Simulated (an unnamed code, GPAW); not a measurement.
# Rb₃Sb with PBE in single-zeta orbitals from a Python script

These are simulated results from GPAW 26.7.0, not measurements. The cell was built from a prototype and was relaxed with r2SCAN in plane waves (unnamed code). Not every such cell is a known phase. All runs are without spin polarisation.

It is cubic, Fm-3m (No. 225); conventional cell a = 8.836 Å, 43.12 Å³ an atom. Around Rb lie 4 Rb at 3.83 Å and 4 Sb at 3.83 Å; around Rb lie 8 Rb at 3.83 Å and 6 Sb at 4.42 Å; around Sb lie 14 Rb at 3.83–4.42 Å.

The basis is minimal: single zeta, one radial function for each shell that the log's basis lists. It describes the filled bands fairly and the empty ones poorly.

run.py reads:

```python
import json
from ase import Atoms
from gpaw import GPAW, PW, FermiDirac

atoms = Atoms(['Rb', 'Rb', 'Rb', 'Sb'],
              cell=[[-0.0, 4.41816, 4.41816], [4.41816, -0.0, 4.41816], [4.41816, 4.41816, -0.0]],
              scaled_positions=[[0.25, 0.25, 0.25], [0.75, 0.75, 0.75], [0.5, 0.5, 0.5], [0.0, -0.0, 0.0]],
              pbc=True)
calc = GPAW(mode='lcao', basis='sz(dzp)', h=0.2, xc='PBE', kpts={'size': (4, 4, 4), 'gamma': True},
            occupations=FermiDirac(0.02), maxiter=100, legacy_gpaw=True, txt='gpaw.txt')
atoms.calc = calc
res = {'energy': atoms.get_potential_energy(force_consistent=True)}
res['electrons'] = calc.get_number_of_electrons()
res['k'] = calc.get_ibz_k_points().tolist()
res['levels'] = [calc.get_eigenvalues(kpt=i).tolist() for i in range(len(res['k']))]
points = [[0.0, 0.0, 0.0], [0.5, 0.0, 0.5], [0.625, 0.25, 0.625], [0.375, 0.375, 0.75], [0.5, 0.5, 0.5], [0.5, 0.25, 0.75], [0.0, 0.5, 0.5]]
bands = calc.fixed_density(kpts=points, symmetry='off', txt='bands.txt')
res['points'] = [bands.get_eigenvalues(kpt=i).tolist() for i in range(len(points))]
json.dump(res, open('results.json', 'w'))
print('free energy (eV):', round(res['energy'], 5))
```

Command: `python run.py`.

The log gpaw.txt, trimmed of paths, versions and times, then the last line on the terminal. An iter line gives the energy in eV and the logarithms of the changes of orbitals (plane waves alone) and density (c: converged):

```
___ ___ ___ _ _ _
 |   |   |_  | | | |

 | | | | | . | | | |

 |__ |  _|___|_____|  26.7.0
 |___|_|

Input parameters:
  basis: sz(dzp)
  h: 0.2
  kpts: {gamma: True,
         size: (4, 4, 4)}
  maxiter: 100
  mode: lcao
  occupations: {fixmagmom: False,
                name: fermi-dirac,
                width: 0.02}
  xc: PBE

System changes: positions, numbers, cell, pbc, initial_charges, initial_magmoms

Initialize ...

species:
  Rb:
    name:    Rubidium
    Z:       37.0
    valence: 9
    core:    28
    charge:  0.0  # [|e|]
    compensation charges:
      type: gauss
      rc: 0.38  # [Å]
      lmax: 2
    cutoffs:
      filter: 2.43  # [Å]
      core: 1.99  # [Å]
    projectors
    | kind |    occ | energy [eV] | rcut [Å] |

    |------|--------|-------------|----------|

    |   4s |  2.000 |     -31.879 |    1.376 |

    |   5s |  1.000 |      -2.231 |    1.376 |

    |   4p |  6.000 |     -15.966 |    1.270 |

    |    p |        |      11.245 |    1.270 |

    |    d |        |       0.000 |    1.217 |

    LCAO basis set for Rb:
      Name: sz(dzp)
      Number of radial functions: 4
      Number of spherical harmonics: 8
        l=0, rc=4.6094 Bohr: 4s-sz confined orbital
        l=0, rc=13.4375 Bohr: 5s-sz confined orbital
        l=1, rc=5.6094 Bohr: 4p-sz confined orbital
        l=1, rc=16.0000 Bohr: 5p-sz confined orbital
      Number of RI-basis functions 0

  Sb:
    name:    Antimony
    Z:       51.0
    valence: 15
    core:    36
    charge:  0.0  # [|e|]
    compensation charges:
      type: gauss
      rc: 0.36  # [Å]
      lmax: 2
    cutoffs:
      filter: 2.23  # [Å]
      core: 2.23  # [Å]
    projectors
    | kind |    occ | energy [eV] | rcut [Å] |

    |------|--------|-------------|----------|

    |   5s |  2.000 |     -12.815 |    1.154 |

    |   5p |  3.000 |      -4.830 |    1.233 |

    |   4d | 10.000 |     -33.514 |    1.196 |

    |    s |        |      14.396 |    1.154 |

    |    p |        |      22.381 |    1.233 |

    |    d |        |      -6.303 |    1.196 |

    LCAO basis set for Sb:
      Name: sz(dzp)
      Number of radial functions: 3
      Number of spherical harmonics: 9
        l=0, rc=6.6250 Bohr: 5s-sz confined orbital
        l=1, rc=8.6719 Bohr: 5p-sz confined orbital
        l=2, rc=3.7656 Bohr: 4d-sz confined orbital
      Number of RI-basis functions 0

Reference energy: -419591.615518  # eV

Spin-paired calculation

Convergence criteria:
 Maximum [total energy] change in last 3 cyles: 0.0005 eV / valence electron
 Maximum integral of absolute [dens]ity change: 0.0001 electrons / valence electron
 Maximum integral of absolute [eigenst]ate change: 4e-08 eV^2 / valence electron
 Maximum number of scf [iter]ations: 100
 (Square brackets indicate name in SCF output, whereas a 'c' in
 the SCF output indicates the quantity has converged.)

Symmetries present (total): 48

  ( 1  0  0)  ( 1  0  0)  ( 1  0  0)  ( 1  0  0)  ( 1  0 -1)  ( 1  0 -1)
  ( 1  0 -1)  ( 1 -1  0)  ( 0  1  0)  ( 0  0  1)  ( 1  0  0)  ( 1 -1  0)
  ( 1 -1  0)  ( 1  0 -1)  ( 0  0  1)  ( 0  1  0)  ( 1 -1  0)  ( 1  0  0)

  ( 1  0 -1)  ( 1  0 -1)  ( 1 -1  0)  ( 1 -1  0)  ( 1 -1  0)  ( 1 -1  0)
  ( 0  1 -1)  ( 0  0 -1)  ( 1  0  0)  ( 1  0 -1)  ( 0 -1  1)  ( 0 -1  0)
  ( 0  0 -1)  ( 0  1 -1)  ( 1  0 -1)  ( 1  0  0)  ( 0 -1  0)  ( 0 -1  1)

  ( 0  1  0)  ( 0  1  0)  ( 0  1  0)  ( 0  1  0)  ( 0  1 -1)  ( 0  1 -1)
  ( 1  0  0)  ( 0  1 -1)  ( 0  0  1)  (-1  1  0)  ( 1  0 -1)  ( 0  1  0)
  ( 0  0  1)  (-1  1  0)  ( 1  0  0)  ( 0  1 -1)  ( 0  0 -1)  (-1  1  0)

  ( 0  1 -1)  ( 0  1 -1)  ( 0  0  1)  ( 0  0  1)  ( 0  0  1)  ( 0  0  1)
  ( 0  0 -1)  (-1  1  0)  ( 1  0  0)  ( 0  1  0)  ( 0 -1  1)  (-1  0  1)
  ( 1  0 -1)  ( 0  1  0)  ( 0  1  0)  ( 1  0  0)  (-1  0  1)  ( 0 -1  1)

  ( 0  0 -1)  ( 0  0 -1)  ( 0  0 -1)  ( 0  0 -1)  ( 0 -1  1)  ( 0 -1  1)
  ( 1  0 -1)  ( 0  1 -1)  ( 0 -1  0)  (-1  0  0)  ( 1 -1  0)  ( 0  0  1)
  ( 0  1 -1)  ( 1  0 -1)  (-1  0  0)  ( 0 -1  0)  ( 0 -1  0)  (-1  0  1)

  ( 0 -1  1)  ( 0 -1  1)  ( 0 -1  0)  ( 0 -1  0)  ( 0 -1  0)  ( 0 -1  0)
  ( 0 -1  0)  (-1  0  1)  ( 1 -1  0)  ( 0  0 -1)  ( 0 -1  1)  (-1  0  0)
  ( 1 -1  0)  ( 0  0  1)  ( 0 -1  1)  (-1  0  0)  ( 1 -1  0)  ( 0  0 -1)

  (-1  1  0)  (-1  1  0)  (-1  1  0)  (-1  1  0)  (-1  0  1)  (-1  0  1)
  ( 0  1  0)  ( 0  1 -1)  (-1  0  1)  (-1  0  0)  ( 0  0  1)  ( 0 -1  1)
  ( 0  1 -1)  ( 0  1  0)  (-1  0  0)  (-1  0  1)  ( 0 -1  1)  ( 0  0  1)

  (-1  0  1)  (-1  0  1)  (-1  0  0)  (-1  0  0)  (-1  0  0)  (-1  0  0)
  (-1  1  0)  (-1  0  0)  ( 0  0 -1)  ( 0 -1  0)  (-1  1  0)  (-1  0  1)
  (-1  0  0)  (-1  1  0)  ( 0 -1  0)  ( 0  0 -1)  (-1  0  1)  (-1  1  0)

64 k-points: 4 x 4 x 4 Monkhorst-Pack grid + [1/8,1/8,1/8]
8 k-points in the irreducible part of the Brillouin zone
       k-points in crystal coordinates                weights
   0:     0.00000000    0.00000000    0.00000000          1/64
   1:     0.25000000    0.25000000    0.00000000          6/64
   2:     0.25000000    0.25000000    0.25000000          8/64
   3:     0.50000000    0.25000000   -0.25000000          6/64
   4:     0.50000000    0.25000000    0.25000000         12/64
   5:     0.50000000    0.50000000    0.00000000          3/64
   6:     0.50000000    0.50000000    0.25000000         24/64
   7:     0.50000000    0.50000000    0.50000000          4/64

Wave functions: LCAO
  Diagonalizer: Serial LAPACK
  Atomic Correction: dense with blas
  Data-type: complex

Occupation numbers: Fermi-Dirac:
  width: 0.0200  # eV

Eigensolver
   LCAO using direct dense diagonalizer

Densities:
  Coarse grid: 24*24*24 grid
  Fine grid: 48*48*48 grid
  Total Charge: 0.000000

Density mixing:
  Method: separate
  Backend: msr1
  Linear mixing parameter: 0.05
  old densities: 10
  Width of damping distribution: 1.1
  Damping of long wavelength oscillations: 20

Hamiltonian:
  XC and Coulomb potentials evaluated on a 48*48*48 grid
  Using the PBE Exchange-Correlation functional
  Interpolation: tri-quintic (5. degree polynomial)
  Poisson solver: FastPoissonSolver using
    Stencil: 12*3+1=37 point O(h^6) finite-difference Laplacian
    FFT axes: [np.int64(0), np.int64(1), np.int64(2)]
    FST axes: []

XC parameters: PBE with 2 nearest neighbor stencil

Total number of cores used: 1

Number of atoms: 4
Number of atomic orbitals: 33
Number of bands in calculation: 24
Number of valence electrons: 42
Bands to converge: occupied
Positions:
   0 Rb     2.209080    2.209080    2.209080    ( 0.0000,  0.0000,  0.0000)
   1 Rb     6.627240    6.627240    6.627240    ( 0.0000,  0.0000,  0.0000)
   2 Rb     4.418160    4.418160    4.418160    ( 0.0000,  0.0000,  0.0000)
   3 Sb     0.000000    0.000000    0.000000    ( 0.0000,  0.0000,  0.0000)

Unit cell:
           periodic     x           y           z      points  spacing
  1. axis:    yes   -0.000000    4.418160    4.418160    24     0.2126
  2. axis:    yes    4.418160   -0.000000    4.418160    24     0.2126
  3. axis:    yes    4.418160    4.418160   -0.000000    24     0.2126

  Lengths:   6.248222   6.248222   6.248222
  Angles:   60.000000  60.000000  60.000000

Effective grid spacing dv^(1/3) = 0.2319

iter:   1    -7.590279        c
iter:   2    -7.230168        c -1.23
iter:   3    -5.965382        c -1.28
iter:   4    -5.946748        c -1.75
iter:   5    -5.942000        c -1.97
iter:   6    -5.941690c       c -2.80
iter:   7    -5.941658c       c -3.37
iter:   8    -5.941658c       c -4.35c

Converged after 8 iterations.

Energy contributions relative to reference atoms: (reference = -419591.615518)

Kinetic:        +38.956409
Potential:      -32.276463
External:        +0.000000
XC:             -13.009671
Entropy (-ST):   -0.000075
Local:           +0.388104
SIC:             +0.000000
--------------------------
Free energy:     -5.941696
Extrapolated:    -5.941658

Showing only first 2 kpts
 Kpt  Band  Eigenvalues  Occupancy
  0    19      3.64876    1.99999
  0    20      3.64876    1.99999
  0    21      3.99461    0.01488
  0    22      7.89076    0.00000

  1    19      3.71173    1.99981
  1    20      3.71223    1.99980
  1    21      5.69057    0.00000
  1    22      6.86630    0.00000

Fermi level: 3.89674

Gap: 0.277 eV
Transition (v -> c):
  (s=0, k=6, n=20, [0.50, 0.50, 0.25]) -> (s=0, k=0, n=21, [0.00, 0.00, 0.00])
Direct/indirect transitions are different
Direct gap: 0.346 eV
Transition at: (s=0, k=0, n=20, [0.00, 0.00, 0.00])

free energy (eV): -5.9417
```

The gap in the log is over the mesh alone; results.json adds the listed points. PBE in single-zeta orbitals gives a gap of 0.28 eV. On the same cell, plane-wave PBE (unnamed code, 6×6×6 k points and the special points) gives a gap of 0.53 eV and r2SCAN a gap of 1.05 eV; on shared hosts these took about 5 and 12 core-seconds on the 4-atom cell. Spin-orbit coupling, left out in all these runs, can cut or reorder the gap by tenths of an eV, up to about 1 eV with Pb or Bi.

No spin-orbit coupling is included; it can move band edges with weight on the heavy atoms by tenths of an eV.
